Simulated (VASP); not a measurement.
Crystal: Y (an interface model).

```
Y
1.0
     3.64472    0.00000    0.00000
    -1.82236    3.15642    0.00000
     0.00000    0.00000   22.81860
Y
8
Cartesian
  0.0000 0.0000 0.0105
  0.0000 2.1043 2.8523
  0.0000 0.0000 5.6942
  0.0000 2.1043 8.5570
  1.8224 1.0521 11.4198
  0.0000 2.1043 14.2616
  1.8224 1.0521 17.1035
  0.0000 2.1043 19.9663
```

The cell was built by a generator and needn't be a form met in nature.

Base run:

| Property | Result |
| --- | --- |
| Program | VASP 6.6.1 |
| Functional | PBE |
| Potentials or basis | VASP PAW PBE potentials, release 64 (Y_sv) |
| Cutoff | 520 eV |
| k mesh | 15 × 15 × 4 |
| Occupations | gaussian, width 0.6 eV |
| Spin | no spin polarisation |

Its results: band gap on the k mesh none (metal or under the smearing width); pressure 0.4 GPa; largest force 0.020 eV/Å.

**Question.** The run is repeated on the same cell with these changes: k mesh from 15 × 15 × 4 to 21 × 21 × 5; occupations from gaussian, width 0.6 eV to methfessel-paxton, width 0.1 eV. What comes out?

**Answer.** Band gap on the k mesh none (metal or under the smearing width); pressure -0.4 GPa; largest force 0.008 eV/Å.

Run times: of two timed runs behind this (PBE single point; inputs of 8 atoms), the shorter took 23 min of wall time and the longer 28 min, on 2 MPI ranks of AMD EPYC 7R13 (Zen 3). Launch command: `mpirun -np 2 vasp_std > vasp.out`. The hosts were shared, so the times are rough.
